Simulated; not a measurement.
**Two states of TiFe2**

```xyz
12
Lattice="2.4296 4.2082 0.0000 -2.4296 4.2082 0.0000 0.0000 0.0000 7.8779" Properties=species:S:1:pos:R:3 pbc="T T T"
Fe    0.0000    0.0000    0.0000
Fe    0.0000    0.0000    3.9390
Fe    0.0000    7.0108    1.9695
Fe   -1.2124    3.5054    5.9085
Fe   -1.2124    4.9109    1.9695
Fe    0.0000    1.4055    5.9085
Fe    1.2124    4.9109    1.9695
Fe    1.2124    3.5054    5.9085
Ti   -0.0002    2.8056    0.4963
Ti   -0.0002    5.6108    4.4353
Ti   -0.0002    2.8056    3.4427
Ti    0.0000    5.6112    7.3816
```

Single point with PBE. Cutoff 420 eV, PAW datasets, 6×6×3 Γ-centred k mesh, fermi-dirac filling (width 0.1 eV).

State A: Fe1 up, Fe2 up, Fe3 up, Fe4 up, Fe5 up, Fe6 up, Fe7 up, Fe8 up, Ti9 down, Ti10 down, Ti11 down, Ti12 down (collinear spin). State B: Fe1 up, Fe2 down, Fe3 up, Fe4 down, Fe5 up, Fe6 down, Fe7 up, Fe8 down (collinear spin).

Task: Which state is lower, and how do they differ?

Result: State A is lower by 33.7 meV an atom at zero smearing; in free energy at this smearing B lies +30.5 meV an atom from A.

```tsv
state	free energy (meV/atom)	largest moment in a small sphere (μB)	net moment (μB/cell)	gap on mesh (eV)	pressure (GPa)	largest force (eV/Å)
A	0.0	1.85	11.10	metal	-7.2	0.39
B	30.5	1.59	0.00	metal	-10.8	0.53
```

Origin: a known structure type with other elements, at an estimated volume, so it need not be a known compound. Caveats: atoms or cell far from equilibrium.

Timing: two timed runs behind this (inputs of 12 atoms) took 5.5 min of wall time each, on 2 threads (processor not recorded). The program was a development build.
